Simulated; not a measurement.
Level of theory: DFT PBE, scalar-relativistic, plane waves, PAW. Settings: cutoff 420 eV, Γ-centred meshes spaced at most about 0.3 Å⁻¹, and about 0.25 Å⁻¹ or finer for metals (2π included), Gaussian smearing. Spin is collinear in cells that carry moments; the others ran without spin or lost their moments.

These are static total energies at zero pressure.

Two relaxed structures of NaWSe3:

A. (opposed, unequal moments (W +3.4, Se -0.5 μB) on the magnetic atoms, averaged by element; signs in the order of the file 0 + − − −)

```
CELL_PARAMETERS angstrom
4.98254 0.00000 0.00000
0.00000 4.98254 0.00000
0.00000 0.00000 4.98254
ATOMIC_POSITIONS crystal
Na 0.00000 0.00000 0.00000
W 0.50000 0.50000 0.50000
Se 0.50000 0.00000 0.00000
Se 0.00000 0.00000 0.50000
Se 0.00000 0.50000 0.00000
```

B. (no moments)

```
CELL_PARAMETERS angstrom
4.85223 0.00000 0.00000
0.00000 4.85223 0.00000
0.00000 0.00000 4.85223
ATOMIC_POSITIONS crystal
Na 0.50000 0.50000 0.50000
W 0.00000 0.00000 0.00000
Se 0.50000 0.50000 0.00000
Se 0.00000 0.50000 0.50000
Se 0.50000 0.00000 0.50000
```

**Question.** Which magnetic state is lower, and by how much?

**Answer.** A is lower, by 193 meV/atom. The two are one arrangement of atoms in two magnetic states, so this is the energy between those states, with the strain that each brings. A has the cubic perovskite type, space group Pm-3m (No. 221), 24.7 Å³/atom and no gap on its mesh; B has the cubic perovskite type, space group Pm-3m (No. 221), 22.8 Å³/atom and no gap. The lower one is the more open, so pressure narrows the difference. Even the lower one lies +1.47 eV/atom against the reference forms of the elements (uncorrected), so neither is stable at this level. In A, around Na lie 6 Se at 2.49 Å; W has 12 Se at 3.52 Å; Se is surrounded by 2 Na at 2.49 Å, 4 W at 3.52 Å and 8 Se at 3.52 Å. In B, Na has 6 Se at 2.43 Å; W is surrounded by 12 Se at 3.43 Å; Se has 2 Na at 2.43 Å, 4 W at 3.43 Å and 8 Se at 3.43 Å. Both come from invented guesses. The lowest form computed isn't among them: it has space group P4mm (No. 99), 27.9 Å³/atom and lies 1.70 eV/atom below the best shown.

Spin–orbit coupling, which can matter for W, is left out. In Pm-3m at 22.8 Å³/atom an odd number of electrons in the primitive cell allows no gap without spin; a larger cell or a magnetic state could open one. Another magnetic order may lie lower.
